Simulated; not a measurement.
**4 guesses for In3Rh and where they end**

All numbers below come from DFT PBE, scalar-relativistic, plane waves, PAW. All cells share a 420 eV cutoff and Γ-centred k meshes spaced at most about 0.3 Å⁻¹ (about 0.25 or finer for metals, 2π included). No spin polarisation in the final relaxations.

Each guess was relaxed in cell and atoms at zero pressure, within the symmetry of its start. All energies are static (0 K, no zero-point motion). Coordination counts all near atoms (those within 1.25 times the shortest distance at each site; a plus sign parts nearer from farther groups; a slash parts the counts of unlike sites).

```csv
guess,made from,start group,V start (Å³/atom),end group,V end (Å³/atom),coordination at the end,gap on mesh (eV),E over the lowest end (meV/atom)
1,random cell,P6/mmm,22.8,P6/mmm,23.3,"In 6+2, Rh 6+2",0,372
2,CoPt3 type,Pm-3m,21.5,?,?,?,?,?
3,Li3N type,P6/mmm,23.2,P6/mmm (Li3N),27.0,"In 2/6, Rh 8",0,58
4,random cell,Pm-3m,27.8,Pm-3m (ReO3),34.7,"In 2, Rh 6",0,0
```

Guess 2 as it starts:

```
In Rh
1.0
     4.41733    0.00000    0.00000
     0.00000    4.41733    0.00000
     0.00000    0.00000    4.41733
In Rh
3 1
Direct
  0.00000 0.50000 0.50000
  0.50000 0.00000 0.50000
  0.50000 0.50000 0.00000
  0.00000 0.00000 0.00000
```

Task: Predict the end of this guess and its energy over the lowest end.

Result: It ends in the Cu3Au (L1_2) type, space group Pm-3m (No. 221), with a = 4.353 Å, 20.6 Å³/atom and no gap. It lies 221 meV/atom over the lowest end, above guess 3 and below guess 1. Counting all near atoms, this end has In 12, Rh 12 and the lowest (guess 4) has In 2, Rh 6.

```cif
data_structure
_symmetry_space_group_name_H-M 'Pm-3m'
_symmetry_Int_Tables_number 221
_cell_length_a 4.3529
_cell_length_b 4.3529
_cell_length_c 4.3529
_cell_angle_alpha 90.000
_cell_angle_beta 90.000
_cell_angle_gamma 90.000
_cell_volume 82.48
loop_
_atom_site_label
_atom_site_type_symbol
_atom_site_symmetry_multiplicity
_atom_site_Wyckoff_symbol
_atom_site_fract_x
_atom_site_fract_y
_atom_site_fract_z
_atom_site_occupancy
In1 In 3 c 0.00000 0.50000 0.50000 1
Rh1 Rh 1 a 0.00000 0.00000 0.00000 1
```

Energies over the elements count from the elements' standard structures at the same level, with no fitted energy shifts.

Task: Is the lowest end bound against the elements?

Result: Yes: its formation energy is −0.16 eV/atom. A negative formation energy is needed for stability but isn't enough: competing phases decide.

Cells relaxed within their symmetry can be saddle points. A lower structure may well exist outside this small set. Some types were kept out of the candidates beforehand, so the set may lack a known form.

Time and hardware: 4 of the runs behind this (PBE cell relaxation; inputs of 4 atoms) needed 49 s to 2.4 min of wall time each, on one thread of Arm Neoverse V1. Launch command: `dft run input.yaml --threads 1 --pin off --max-ram 2560MiB --backend cpu --events-out ev --progress --plain --runs-dir out`. The hosts were shared, and the program was a development build.
